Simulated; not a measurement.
Theory: DFT PBE, scalar-relativistic, plane waves, PAW. All cells share a 420 eV cutoff and Γ-centred k meshes spaced at most about 0.3 Å⁻¹ (about 0.25 or finer for metals, 2π included). No spin polarisation.

Each guess is relaxed in cell and atoms at zero pressure, on a coarse mesh first where it starts far from rest and then on a converged one. The steps can't lower the symmetry of the start, but it can rise. Energies are static (0 K, no zero-point motion).

Two unrelaxed guesses for MgZn2TeSe2:

A.

Space group I4/mmm (No. 139). a = 4.492 Å, b = 4.492 Å, c = 11.895 Å, α = 90.00°, β = 90.00°, γ = 90.00°
| atom | site | symmetry | x | y | z |
| --- | --- | --- | --- | --- | --- |
| Mg | 2b | 4/mmm | 0.5000 | 0.5000 | 0.0000 |
| Zn | 4e | 4mm | 0.0000 | 0.0000 | 0.1477 |
| Te | 2a | 4/mmm | 0.0000 | 0.0000 | 0.0000 |
| Se | 4d | -4m2 | 0.0000 | 0.5000 | 0.2500 |

B.

Space group P4/mmm (No. 123). a = 4.543 Å, b = 4.543 Å, c = 5.977 Å, α = 90.00°, β = 90.00°, γ = 90.00°
```csv
atom,site,symmetry,x,y,z
Mg,1b,4/mmm,0.0000,0.0000,0.5000
Zn,2h,4mm,0.5000,0.5000,0.2708
Te,1a,4/mmm,0.0000,0.0000,0.0000
Se,2f,mmm.,0.0000,0.5000,0.0000
```

Question: Which guess leads to the lower structure, and by how much?

Answer: A ends lower, by 0.38 eV/atom. A: I4/mmm at 20.0 Å³/atom → I4/mmm at 27.2 Å³/atom; B: P4/mmm at 20.6 Å³/atom → P4/mmm at 27.9 Å³/atom. Counting Se or Te atoms around Mg and Zn (for each partner element, those within 1.25 times its shortest distance or 1.15 times the sum of covalent radii, where it is the nearest in units of that sum or under 1.3; the shortest distance is added where it is long for a bond), the end of A has Mg 4 from 3.3 Å, Zn 5 and the end of B has Mg 2, Zn 4 from 3.1 Å. End of A. Conventional cell: a = 4.718 Å, c = 14.646 Å. Mg has 4 Te at 3.34 Å; around Zn lie 4 Se at 2.54 Å and 1 Te at 2.72 Å; Te has 2 Zn at 2.72 Å and 4 Mg at 3.34 Å; around Se lie 4 Zn at 2.54 Å. End of B. Conventional cell: a = 5.593 Å, c = 5.360 Å. Mg has 2 Te at 2.68 Å; around Zn lie 1 Zn at 2.58 Å, 1 Zn at 2.78 Å and 4 Se at 3.12 Å; Te is surrounded by 2 Mg at 2.68 Å and 4 Se at 2.80 Å; Se is surrounded by 2 Te at 2.80 Å and 4 Zn at 3.12 Å.

Ends held by symmetry can be saddle points. Neither end is the lowest form computed: that has space group P-3m1 (No. 164) and lies 0.32 eV/atom below the better end. Spin–orbit coupling, which can matter for Te, is left out. Some structure types and database cells were kept out of the candidates from the start, so a known form may be missing.
